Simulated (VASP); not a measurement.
# Si4H3C in VASP: a series of runs

One slab, Si4H3C, is run at these levels: PBE, LDA; tasks: relaxation of the atoms.

Program: VASP 6.6.1. These are calculated values, not measurements. Logs are shortened: lines on timing, memory, paths and dates and some standing lists are left out, and cuts for length are marked.

## Step 1: Starting point

The cell holds a slab with vacuum, 16 atoms: a = 3.840 Å, b = 3.840 Å, c = 26.691 Å, α = 90.00°, β = 90.00°, γ = 60.00°.

## Step 2: Relaxation of the atoms, PBE

Input file INCAR:

```
SYSTEM = Si4H3C
ALGO = Fast
EDIFF = 1E-7
EDIFFG = -0.02
ENCUT = 450
GGA = PE
IBRION = 2
ISIF = 2
ISMEAR = -1
LASPH = .True.
LCHARG = .False.
LREAL = .False.
LWAVE = .False.
NELM = 100
NSW = 40
PREC = Accurate
SIGMA = 0.05
```

Input file KPOINTS:

```
k-points
0
Gamma
  6 6 1
  0 0 0
```

Input file POSCAR:

```
Si4H3C
1.0
    3.8402969286      0.0000000000      0.0000000000
    1.9201484643      3.3257946983      0.0000000000
    0.0000000000      0.0000000000     26.6906652639
Si C H
8 2 6
Direct
    0.0000000000      0.0000000000      0.6909031709
    0.3333333333      0.3333333333      0.6615334523
    0.3333333333      0.3333333333      0.5734242965
    0.6666666667      0.6666666667      0.5440545779
    0.6666666667      0.6666666667      0.4559454221
    0.0000000000      0.0000000000      0.4265757035
    0.0000000000      0.0000000000      0.3384665477
    0.3333333333      0.3333333333      0.3090968291
    0.0000000000      0.0000000000      0.7613397816
    0.3333333333      0.3333333333      0.2386602184
    0.1548502078      0.1548502078      0.7752023061
    0.6902995845      0.1548502078      0.7752023061
    0.1548502078      0.6902995845      0.7752023061
    0.1784831256      0.1784831256      0.2247976939
    0.6430337489      0.1784831256      0.2247976939
    0.1784831256      0.6430337489      0.2247976939
```

Potentials or basis: VASP PAW PBE potentials, release 64 (Si, C, H).

Launch:

```console
$ cat potpaw_PBE.64/Si/POTCAR potpaw_PBE.64/C/POTCAR potpaw_PBE.64/H/POTCAR > POTCAR
$ mpirun -np 1 vasp_std > vasp.out
```

OUTCAR:

```text
SYSTEM = Si4H3C
   EDIFF = 1E-7
   EDIFFG = -0.02
   ENCUT = 450
   GGA = PE
   IBRION = 2
   ISIF = 2
   ISMEAR = -1
   LASPH = .True.
   LREAL = .False.
   NELM = 100
   NSW = 40
   PREC = Accurate

 ion  position               nearest neighbor table
   1  0.000  0.000  0.691-   9 1.88   2 2.35   2 2.35   2 2.35
   2  0.333  0.333  0.662-   1 2.35   1 2.35   1 2.35   3 2.35
   3  0.333  0.333  0.573-   4 2.35   4 2.35   2 2.35   4 2.35
   4  0.667  0.667  0.544-   3 2.35   3 2.35   5 2.35   3 2.35
   5  0.667  0.667  0.456-   6 2.35   6 2.35   6 2.35   4 2.35
   6  0.000  0.000  0.427-   5 2.35   5 2.35   5 2.35   7 2.35
   7  0.000  0.000  0.338-   8 2.35   8 2.35   8 2.35   6 2.35
   8  0.333  0.333  0.309-  10 1.88   7 2.35   7 2.35   7 2.35
   9  0.000  0.000  0.761-  12 1.09  13 1.09  11 1.09   1 1.88
  10  0.333  0.333  0.239-  14 1.09  15 1.09  16 1.09   8 1.88
  11  0.155  0.155  0.775-   9 1.09
  12  0.690  0.155  0.775-   9 1.09
  13  0.155  0.690  0.775-   9 1.09
  14  0.178  0.178  0.225-  10 1.09
  15  0.643  0.178  0.225-  10 1.09
  16  0.178  0.643  0.225-  10 1.09

  LATTYP: Found a hexagonal cell.
 ALAT       =     3.8402969286
 C/A-ratio  =     6.9501566571

  Lattice vectors:

 A1 = (  -1.9201484643,  -3.3257946983,   0.0000000000)
 A2 = (   3.8402969286,   0.0000000000,   0.0000000000)
 A3 = (   0.0000000000,   0.0000000000,  26.6906652639)

Analysis of symmetry for initial positions (statically):
=====================================================================
 Subroutine PRICEL returns:
 Original cell was already a primitive cell.

 Routine SETGRP: Setting up the symmetry group for a
 hexagonal supercell.

 Subroutine GETGRP returns: Found 12 space group operations
 (whereof  6 operations were pure point group operations)
 out of a pool of 24 trial point group operations.

The static configuration has the point symmetry C_3v.
 The point group associated with its full space group is D_3d.

Analysis of symmetry for dynamics (positions and initial velocities):
=====================================================================
 Subroutine PRICEL returns:
 Original cell was already a primitive cell.

 Routine SETGRP: Setting up the symmetry group for a
 hexagonal supercell.

 Subroutine GETGRP returns: Found 12 space group operations
 (whereof  6 operations were pure point group operations)
 out of a pool of 24 trial point group operations.

The dynamic configuration has the point symmetry C_3v.
 The point group associated with its full space group is D_3d.

[... 112 lines left out ...]
   IBRION =      2    ionic relax: 0-MD 1-quasi-New 2-CG
   NFREE  =      1    steps in history (QN), initial steepest desc. (CG)
   ISIF   =      2    stress and relaxation
   ISYM   =      2    0-nonsym 1-usesym 2-fastsym
   POTIM  = 0.5000    time-step for ionic-motion
   TEBEG  =    0.0;   TEEND  =   0.0 temperature during run
   PSTRESS=    0.0 pullay stress
   NELECT =      46.0000    total number of electrons
   NUPDOWN=      -1.0000    fix difference up-down
   EMIN   =  10.00;   EMAX   =-10.00  energy-range for DOS
   EFERMI =   0.00;   METHOD = LEGACY
   ISMEAR =    -1;   SIGMA  =   0.05  broadening in eV -4-tet -1-fermi 0-gaus
   EFERMI_NEDOS =   21; number of points for ismear=-14 and -15
   IALGO  =     68    algorithm
   IMIX   =      4    mixing-type and parameters
     AMIX     =   0.40;   BMIX     =  1.00
     AMIX_MAG =   1.60;   BMIX_MAG =  1.00
  volume/ion in A,a.u.               =      21.31       143.78
  Fermi-wavevector in a.u.,A,eV,Ry     =   0.839694  1.586791  9.593271  0.705086
  Thomas-Fermi vector in A             =   1.953954
   LORBIT       =      0    0 simple, 1 ext, 2 COOP (PROOUT), +10 PAW based schemes
   GGA     = PE    functional components
   LHFCALC =     F    Hartree Fock is set to
   AEXX    =    0.0000 exact exchange contribution
   IVDW    =     0    specifies the selected vdW correction
   LEPSILON=     F    determine dielectric tensor
   LRPA    =     F    only Hartree local field effects (RPA)
 conjugate gradient relaxation of ions
 non-spin polarized calculation
 RMM-DIIS sequential band-by-band and
  energy-cutoff  :      450.00
  volume of cell :      340.89
 maximum number of plane-waves:      7449
 NGX is ok and might be reduce to    28
   NGX = 13   NGY = 13   NGZ = 93

--------------------------------------- Ionic step        1  -------------------------------------------

 number of electron      45.9999997 magnetization

 Free energy of the ion-electron system (eV)
  ---------------------------------------------------
  ext. energy  EPLUGINS =         0.00000000
  ---------------------------------------------------
  free energy    TOTEN  =       -83.32702656 eV

  energy without entropy =      -83.32700642  energy(sigma->0) =      -83.32701649

------------------------ aborting loop because EDIFF is reached ----------------------------------------

  FORCE on cell =-STRESS in cart. coord.  units (eV):
  Direction    XX          YY          ZZ          XY          YZ          ZX
  --------------------------------------------------------------------------------------
  -------------------------------------------------------------------------------------
  Total        2.6809231      2.6809231      5.1842765      0.0000000      0.0000000      0.0000000
  in kB       12.6001377     12.6001377     24.3657114      0.0000000      0.0000000      0.0000000
  external PRESSURE =      16.5219956 kB  Pullay stress =       0.0000000 kB
[... 131 lines left out ...]
  FREE ENERGIE OF THE ION-ELECTRON SYSTEM (eV)
  ---------------------------------------------------
  free  energy   TOTEN  =       -83.3523401781 eV

  energy  without entropy=      -83.3523210529  energy(sigma->0) =      -83.35233062

[... ionic steps 4 to 19 ...]

--------------------------------------- Ionic step       20  -------------------------------------------

 number of electron      45.9999998 magnetization

------------------------ aborting loop because EDIFF is reached ----------------------------------------
[... 95 lines left out ...]
--------------------------------------- Ionic step       22  -------------------------------------------

 number of electron      45.9999999 magnetization

 Free energy of the ion-electron system (eV)
  ---------------------------------------------------
  ext. energy  EPLUGINS =         0.00000000
  ---------------------------------------------------
  free energy    TOTEN  =       -83.39999338 eV

  energy without entropy =      -83.39997771  energy(sigma->0) =      -83.39998555

 E-fermi :   1.8809     XC(G=0):  -6.0989

 val. band max:        1.4354728234   @ k =   0.0000   0.0000   0.0000
 cond. band min:       2.3533649330   @ k =   0.5000  -0.0000   0.0000
 fundamental gap:      0.9178921097
 Fermi energy:         1.8808535076

 k-point     1 :       0.0000    0.0000    0.0000
  band No.  band energies     occupation
      1     -12.3806      2.00000
      2     -12.3804      2.00000
      3     -10.2270      2.00000
      4      -9.6820      2.00000
      5      -8.9648      2.00000
      6      -8.3692      2.00000
[... 277 lines left out ...]
  FREE ENERGIE OF THE ION-ELECTRON SYSTEM (eV)
  ---------------------------------------------------
  free  energy   TOTEN  =       -83.3999933822 eV

  energy  without entropy=      -83.3999777099  energy(sigma->0) =      -83.39998555

 reached required accuracy - stopping structural energy minimisation
```

Wall time 22 min (1 thread of Intel Xeon Platinum 8559C (Emerald Rapids), shared host); peak memory 0.44 GiB.

What came out:

* Free energy: -83.4000 eV
* Energy gained by relaxing: 4.6 meV/atom
* Ionic steps: 22
* Largest force after relaxing: 0.007 eV/Å
* Band gap on the k mesh: 0.92 eV, indirect (least direct gap 1.65 eV)

Forces on the atoms (eV/Å):
```
Si   0.000  0.000  0.007
Si   0.000  0.000  0.001
Si   0.000  0.000  0.006
Si   0.000  0.000 -0.006
Si   0.000  0.000  0.006
Si   0.000  0.000 -0.006
Si   0.000  0.000 -0.001
Si   0.000  0.000 -0.007
C    0.000  0.000  0.003
C    0.000  0.000 -0.003
H    0.004  0.002 -0.004
H   -0.004  0.002 -0.004
H    0.000 -0.005 -0.004
H   -0.004 -0.002  0.004
H    0.004 -0.002  0.004
H    0.000  0.005  0.004
```

Step by step:
```tsv
step	energy change (eV)	largest force (eV/Å)	pressure (GPa)
1	0.0000	0.6073	1.65
2	-0.0240	0.4808	1.60
3	-0.0253	0.3414	1.60
4	-0.0412	0.1597	1.34
5	-0.0412	0.1620	1.34
6	-0.0492	0.0909	1.44
7	-0.0499	0.0859	1.48
8	-0.0523	0.0753	1.42
9	-0.0531	0.1111	1.37
10	-0.0553	0.0871	1.31
11	-0.0568	0.1247	1.21
12	-0.0581	0.1310	1.17
13	-0.0608	0.1500	1.05
14	-0.0617	0.1949	0.81
15	-0.0621	0.1747	0.90
16	-0.0634	0.1635	0.89
17	-0.0668	0.1304	0.86
18	-0.0703	0.1243	0.80
19	-0.0705	0.1432	0.79
20	-0.0720	0.0982	0.75
21	-0.0729	0.0292	0.70
22	-0.0730	0.0073	0.71
```

Final structure:
```
CELL_PARAMETERS angstrom
3.84030 0.00000 0.00000
1.92015 3.32579 0.00000
0.00000 0.00000 26.69067
ATOMIC_POSITIONS crystal
Si 0.00000 0.00000 0.69287
Si 0.33333 0.33333 0.66261
Si 0.33333 0.33333 0.57414
Si 0.66667 0.66667 0.54430
Si 0.66667 0.66667 0.45570
Si 0.00000 0.00000 0.42586
Si 0.00000 0.00000 0.33739
Si 0.33333 0.33333 0.30713
C 0.00000 0.00000 0.76501
C 0.33333 0.33333 0.23499
H 0.15316 0.15316 0.78007
H 0.69368 0.15316 0.78007
H 0.15316 0.69368 0.78007
H 0.18017 0.18017 0.21993
H 0.63966 0.18017 0.21993
H 0.18017 0.63966 0.21993
```

Levels at points of the mesh, in eV from the valence-band top:
| k point | band 19 | band 20 | band 21 | band 22 | band 23 | band 24 | band 25 | band 26 | band 27 | band 28 |
| --- | --- | --- | --- | --- | --- | --- | --- | --- | --- | --- |
| (0.00, 0.00, 0.00) | -0.68 | -0.28 | -0.28 | 0.00 | 0.00 | 1.65 | 1.66 | 2.04 | 2.33 | 2.89 |
| (0.50, 0.00, 0.00) | -2.60 | -2.17 | -1.73 | -1.64 | -1.26 | 0.92 | 1.29 | 1.36 | 1.83 | 1.95 |

Caveat: the cutoff is under 1.25 times the usual one of these potentials, so pressure, stress and relaxed cells hold a basis-set (Pulay) error. A hybrid or GW would open this gap; PBE tends to underestimate it.

## Step 3: Relaxation of the atoms, LDA

Input file INCAR:

```
SYSTEM = Si4H3C
PREC = Accurate ; ENCUT = 450
EDIFF = 1E-6 ; ISMEAR = -1
SIGMA = 0.05 ; LREAL = .False.
LASPH = .True. ; NELM = 100
ALGO = Fast ; ISIF = 2
LWAVE = .False. ; LCHARG = .False.
IBRION = 2 ; NSW = 40
EDIFFG = -0.01
```

Input file KPOINTS:

```
Automatic mesh
0
Gamma
  6 6 1
  0 0 0
```

POSCAR is that of step 2.

Potentials or basis: VASP PAW LDA potentials, release 64 (Si, C, H).

Launch:

```console
$ cat potpaw_LDA.64/Si/POTCAR potpaw_LDA.64/C/POTCAR potpaw_LDA.64/H/POTCAR > POTCAR
$ mpirun -np 1 vasp_std > vasp.out
```

OUTCAR:

```text
SYSTEM = Si4H3C
   PREC = Accurate
   ENCUT = 450
   EDIFF = 1E-6
   ISMEAR = -1
   LREAL = .False.
   LASPH = .True.
   NELM = 100
   ISIF = 2
   IBRION = 2
   NSW = 40
   EDIFFG = -0.01

 ion  position               nearest neighbor table
   1  0.000  0.000  0.691-   9 1.88   2 2.35   2 2.35   2 2.35
   2  0.333  0.333  0.662-   1 2.35   1 2.35   1 2.35   3 2.35
   3  0.333  0.333  0.573-   4 2.35   4 2.35   2 2.35   4 2.35
   4  0.667  0.667  0.544-   3 2.35   3 2.35   5 2.35   3 2.35
   5  0.667  0.667  0.456-   6 2.35   6 2.35   6 2.35   4 2.35
   6  0.000  0.000  0.427-   5 2.35   5 2.35   5 2.35   7 2.35
   7  0.000  0.000  0.338-   8 2.35   8 2.35   8 2.35   6 2.35
   8  0.333  0.333  0.309-  10 1.88   7 2.35   7 2.35   7 2.35
   9  0.000  0.000  0.761-  12 1.09  13 1.09  11 1.09   1 1.88
  10  0.333  0.333  0.239-  14 1.09  15 1.09  16 1.09   8 1.88
  11  0.155  0.155  0.775-   9 1.09
  12  0.690  0.155  0.775-   9 1.09
  13  0.155  0.690  0.775-   9 1.09
  14  0.178  0.178  0.225-  10 1.09
  15  0.643  0.178  0.225-  10 1.09
  16  0.178  0.643  0.225-  10 1.09

  LATTYP: Found a hexagonal cell.
 ALAT       =     3.8402969286
 C/A-ratio  =     6.9501566571

  Lattice vectors:

 A1 = (  -1.9201484643,  -3.3257946983,   0.0000000000)
 A2 = (   3.8402969286,   0.0000000000,   0.0000000000)
 A3 = (   0.0000000000,   0.0000000000,  26.6906652639)
[... 193 lines left out ...]

  FORCE on cell =-STRESS in cart. coord.  units (eV):
  Direction    XX          YY          ZZ          XY          YZ          ZX
  --------------------------------------------------------------------------------------
  -------------------------------------------------------------------------------------
  Total       -1.0602762     -1.0602762      0.8139795      0.0000000     -0.0000000      0.0000000
  in kB       -4.9832189     -4.9832189      3.8256427      0.0000000     -0.0000000      0.0000000
  external PRESSURE =      -2.0469317 kB  Pullay stress =       0.0000000 kB
[... 131 lines left out ...]
  FREE ENERGIE OF THE ION-ELECTRON SYSTEM (eV)
  ---------------------------------------------------
  free  energy   TOTEN  =       -89.6185459668 eV

  energy  without entropy=      -89.6184892577  energy(sigma->0) =      -89.61851761

[... ionic steps 4 to 10 ...]

--------------------------------------- Ionic step       11  -------------------------------------------

 number of electron      45.9999999 magnetization

------------------------ aborting loop because EDIFF is reached ----------------------------------------
[... 95 lines left out ...]
--------------------------------------- Ionic step       13  -------------------------------------------

 number of electron      45.9999999 magnetization

 Free energy of the ion-electron system (eV)
  ---------------------------------------------------
  ext. energy  EPLUGINS =         0.00000000
  ---------------------------------------------------
  free energy    TOTEN  =       -89.63183386 eV

  energy without entropy =      -89.63176665  energy(sigma->0) =      -89.63180025

 E-fermi :   1.6757     XC(G=0):  -6.2220

 val. band max:        1.3125089002   @ k =   0.0000   0.0000   0.0000
 cond. band min:       2.0617841673   @ k =   0.5000  -0.0000   0.0000
 fundamental gap:      0.7492752671
 Fermi energy:         1.6757281604

 k-point     1 :       0.0000    0.0000    0.0000
  band No.  band energies     occupation
      1     -12.3940      2.00000
      2     -12.3937      2.00000
      3     -10.3988      2.00000
      4      -9.8187      2.00000
      5      -9.0608      2.00000
      6      -8.4331      2.00000
[... 277 lines left out ...]
  FREE ENERGIE OF THE ION-ELECTRON SYSTEM (eV)
  ---------------------------------------------------
  free  energy   TOTEN  =       -89.6318338571 eV

  energy  without entropy=      -89.6317666506  energy(sigma->0) =      -89.63180025

 reached required accuracy - stopping structural energy minimisation
```

Run time: 3.5 min. Hardware: 1 thread of Intel Xeon 6975P-C (Granite Rapids), shared host; peak memory 0.32 GiB.

What came out:

```
Free energy                  : -89.6318 eV
Energy gained by relaxing    : 2.2 meV/atom
Ionic steps                  : 13
Largest force after relaxing : 0.008 eV/Å
Band gap on the k mesh       : 0.75 eV, indirect (least direct gap 1.47 eV)
```

Forces on the atoms (eV/Å):
```
Si   0.000  0.000  0.000
Si   0.000  0.000 -0.003
Si   0.000  0.000 -0.003
Si   0.000  0.000  0.006
Si   0.000  0.000 -0.006
Si   0.000  0.000  0.003
Si   0.000  0.000  0.003
Si   0.000  0.000  0.000
C    0.000  0.000 -0.008
C    0.000  0.000  0.008
H    0.001  0.001 -0.003
H   -0.001  0.001 -0.003
H    0.000 -0.001 -0.003
H   -0.001 -0.001  0.003
H    0.001 -0.001  0.003
H    0.000  0.001  0.003
```

The path:
```
step  energy change (eV)  largest force (eV/Å)  pressure (GPa)
   1              0.0000                0.4694           -0.20
   2             -0.0224                0.1943           -0.61
   3             -0.0224                0.1915           -0.60
   4             -0.0304                0.1980           -0.50
   5             -0.0304                0.1960           -0.50
   6             -0.0346                0.0939           -0.46
   7             -0.0346                0.0950           -0.47
   8             -0.0355                0.0239           -0.46
   9             -0.0355                0.0296           -0.46
  10             -0.0357                0.0225           -0.50
  11             -0.0357                0.0221           -0.49
  12             -0.0357                0.0234           -0.49
  13             -0.0357                0.0080           -0.49
```

Final structure:
```xyz
16
Lattice="3.8403 0.0000 0.0000 1.9201 3.3258 0.0000 0.0000 0.0000 26.6907" Properties=species:S:1:pos:R:3 pbc="T T T"
Si    0.0000    0.0000   18.4068
Si    1.9201    1.1086   17.6233
Si    1.9201    1.1086   15.2863
Si    3.8403    2.2172   14.5149
Si    3.8403    2.2172   12.1757
Si    0.0000    0.0000   11.4043
Si    0.0000    0.0000    9.0673
Si    1.9201    1.1086    8.2839
C     0.0000    0.0000   20.3096
C     1.9201    1.1086    6.3810
H     0.8884    0.5129   20.7117
H     2.9519    0.5129   20.7117
H     1.9201    2.3000   20.7117
H     1.0318    0.5957    5.9790
H     2.8085    0.5957    5.9790
H     1.9201    2.1344    5.9790
```

Levels at points of the mesh, in eV from the valence-band top:
```tsv
k point	band 19	band 20	band 21	band 22	band 23	band 24	band 25	band 26	band 27	band 28
(0.00, 0.00, 0.00)	-0.72	-0.29	-0.29	0.00	0.00	1.47	1.50	1.89	2.29	2.86
(0.50, 0.00, 0.00)	-2.66	-2.20	-1.66	-1.64	-1.23	0.75	1.13	1.37	1.71	1.95
```

Caveat: the cutoff is under 1.25 times the usual one of these potentials, so pressure, stress and relaxed cells hold a basis-set (Pulay) error.
